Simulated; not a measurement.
# Phonons of HfTe₂ in the CdI2-type structure

Level of theory: DFT, PBEsol, scalar-relativistic, no spin polarisation; plane waves to 420 eV with PAW datasets, Gaussian smearing of 0.15 eV. The datasets are the program's generated set soft_2.

```
CELL_PARAMETERS angstrom
3.87606 0.00000 0.00000
-1.93803 3.35676 0.00000
0.00000 0.00000 6.61358
ATOMIC_POSITIONS crystal
Hf 0.00000 0.00000 0.00000
Te 0.33333 0.66667 0.26961
Te 0.66667 0.33333 0.73039
```

The start was a prototype's sites filled with these elements, not a measured cell.

Force constants come from finite displacements in a 2×2×1 supercell (the unit cell's 10×10×6 k-mesh, folded to it); the long-range dipole term is not included. Points in reciprocal vectors of this cell: Γ = (0.000, 0.000, 0.000), M = (0.500, 0.000, 0.000), K = (0.333, 0.333, 0.000), A = (0.000, 0.000, 0.500), L = (0.500, 0.000, 0.500), H = (0.333, 0.333, 0.500).

The supercell isn't repeated along every axis, so wave vectors with a part along such an axis can't be had from it and are left out, and thermodynamic sums miss that dispersion.

Problem. Is the structure dynamically stable along this path, and where does the spectrum end?

Solution. Yes: no branch is imaginary beyond numerical noise. The highest frequency is 184 cm⁻¹, at Γ. Points that don't fit the supercell are interpolated.

Frequencies at the named points (cm⁻¹, imaginary ones negative):
| point | ω (cm⁻¹) |
| --- | --- |
| Γ | 0 0 0 103 103 109 109 146 184 |
| M | 65 68 81 85 107 129 138 147 171 |
| K | 67 79 79 115 116 116 145 150 150 |

Problem. What does the harmonic approximation give for the vibrational free energy, entropy and heat capacity?

Solution. Zero-point energy 19.9 meV/atom.
```
T (K)  F_vib (meV/atom)  S (J/K per mole of atoms)  C_V (J/K per mole of atoms)
  100              12.3                       18.3                         20.3
  200             -15.3                       33.7                         23.6
  300             -55.6                       43.4                         24.3
  400            -104.4                       50.5                         24.6
  500            -159.7                       56.0                         24.7
  600            -220.1                       60.5                         24.8
  700            -284.9                       64.3                         24.8
  800            -353.3                       67.6                         24.9
  900            -424.9                       70.6                         24.9
 1000            -499.4                       73.2                         24.9
```

The highest mode, 184 cm⁻¹, is worth 260 K. At 300 K the heat capacity has reached 98 % of the classical limit 3R = 24.9 J/K per mole of atoms, since all modes lie under k_BT.

The crystal is a metal or nearly so; low and unstable modes depend on mesh and smearing.

It ran for 3.2 min on 4 threads of Arm Neoverse V2, on a shared host, peak memory 2.4 GiB.

No spin–orbit coupling, a notable omission for heavy elements. The structure is layered, and this functional has no dispersion term, so the layers' spacing is poorly fixed, often too long, and so is what hangs on it.
